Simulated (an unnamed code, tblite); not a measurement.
## A script for GeSe₂ (GFN1-xTB)

These are simulated results from tblite 0.8.0, not measurements. The cell was built from a prototype and was relaxed with r2SCAN+rVV10 in plane waves (unnamed code). Not every such cell is a known phase. All runs are without spin polarisation.

It is trigonal, P-3m1 (No. 164); conventional cell a = 3.598 Å, c = 6.146 Å, 22.97 Å³ an atom. Around Ge lie 6 Se at 2.56 Å; around Se lie 3 Ge at 2.56 Å.

tblite solves periodic systems at the zone centre alone, so the script builds a cluster of 3×3×2 conventional cells (54 atoms), which folds in a coarse mesh of k points.

run.py reads:

```python
import json
from ase import Atoms
from ase.build import make_supercell
from ase.units import Bohr, GPa, Hartree
from tblite.interface import Calculator

atoms = Atoms(['Ge', 'Se', 'Se'],
              cell=[[3.598319, -0.0, 0.0], [-1.799159, 3.116235, -0.0], [0.0, 0.0, 6.146157]],
              scaled_positions=[[0.0, 0.0, 0.0], [0.333333, 0.666667, 0.242379], [0.666667, 0.333333, 0.757621]],
              pbc=True)
cluster = make_supercell(atoms, [[3, 0, 0], [0, 3, 0], [0, 0, 2]])
calc = Calculator('GFN1-xTB', cluster.numbers, cluster.positions / Bohr, lattice=cluster.cell[:] / Bohr, periodic=cluster.pbc)
calc.set('temperature', 0.02 / Hartree)
calc.set('max-iter', 150)
res = calc.singlepoint()
levels = res.get('orbital-energies') * Hartree
nv = round(res.get('orbital-occupations').sum() / 2)
cells = len(cluster) // len(atoms)
out = {'energy_per_cell': res.get('energy') * Hartree / cells, 'homo': levels[nv - 1], 'lumo': levels[nv],
       'stress': (-res.get('virial') * Hartree / cluster.get_volume() / GPa).tolist(), 'charges': res.get('charges')[:len(atoms)].tolist(), 'electrons': 2 * nv / cells}
json.dump(out, open('results.json', 'w'))
for key, value in out.items():
    print(key, value)
```

Command: `python run.py`.

The log:

```
------------------------------------------------------------
  cycle        total energy    energy error   density error
------------------------------------------------------------
      1     -149.4288047604  -1.4905936E+02   3.4857191E-01
      2     -147.6087360329   1.8200687E+00   4.0229137E-01
      3     -152.0789832748  -4.4702472E+00   1.3206646E-01
      4     -152.0896728486  -1.0689574E-02   5.3039369E-02
      5     -152.2090037396  -1.1933089E-01   3.1672599E-03
      6     -152.2090779439  -7.4204242E-05   1.0159813E-03
      7     -152.2090008377   7.7106135E-05   1.3292683E-03
      8     -152.2090965207  -9.5682926E-05   4.2329945E-04
      9     -152.2091022259  -5.7052289E-06   2.6822920E-04
     10     -152.2091027296  -5.0371770E-07   7.2812868E-05
     11     -152.2091028241  -9.4508749E-08   2.4058752E-05
     12     -152.2091028501  -2.5952716E-08   5.6504142E-06
------------------------------------------------------------

energy_per_cell -230.10114744866235
homo -9.330655433766132
lumo -7.957311979825606
stress [[1.7999854557149928, 5.506831421626712e-06, 1.1221412659469997e-05], [5.506831420558188e-06, 1.8000194494525836, -1.2494955433971796e-05], [1.122141265930354e-05, -1.2494955433890362e-05, -6.327331201212852]]
charges [0.15456916806658566, -0.07729019591200911, -0.07728885007342476]
electrons 16.0
```

The cycle table is in hartree for the whole cluster, and the lines after it are in eV (the energy for one cell). The printed stress is in GPa and positive in compression, and the pressure is its mean diagonal.

GFN1-xTB gives a gap of 1.37 eV. On the same cell, plane-wave PBE (unnamed code, 12×12×4 k points and the special points) gives no gap (an overlap of 0.15 eV at the points read) and r2SCAN a gap of 0.09 eV; on shared hosts these took about 14 and 32 core-seconds on the 3-atom cell. Semilocal gaps usually lie below measured ones. It shows a gap where PBE has none, though the cluster may miss the k points where PBE's bands overlap. xTB was fitted to molecules, so gaps, charges and pressures of solids can be far off, and the gap also depends on the size of the cluster.

The same script was run on cells scaled at fixed shape and fractional coordinates:

```
volume (Å³/atom)  energy (meV/atom)  pressure (GPa, positive in compression)  gap (eV)
           20.22               84.2                                    12.06      1.53
           21.59               14.5                                     4.56      1.52
           22.97                0.0                                    -0.91      1.37
           24.35               26.0                                    -4.94      1.22
           25.73               82.1                                    -7.93      1.09
```

A Birch-Murnaghan fit puts the minimum at 22.71 Å³/atom, 1.1 % below the given cell, with a bulk modulus of 81.7 GPa at fixed shape.

xTB was fitted mostly to molecules, and a small cluster samples few k points, so gaps, pressures and kinks along a curve can be far from a solid's.

The runs are scalar-relativistic, without spin-orbit coupling.
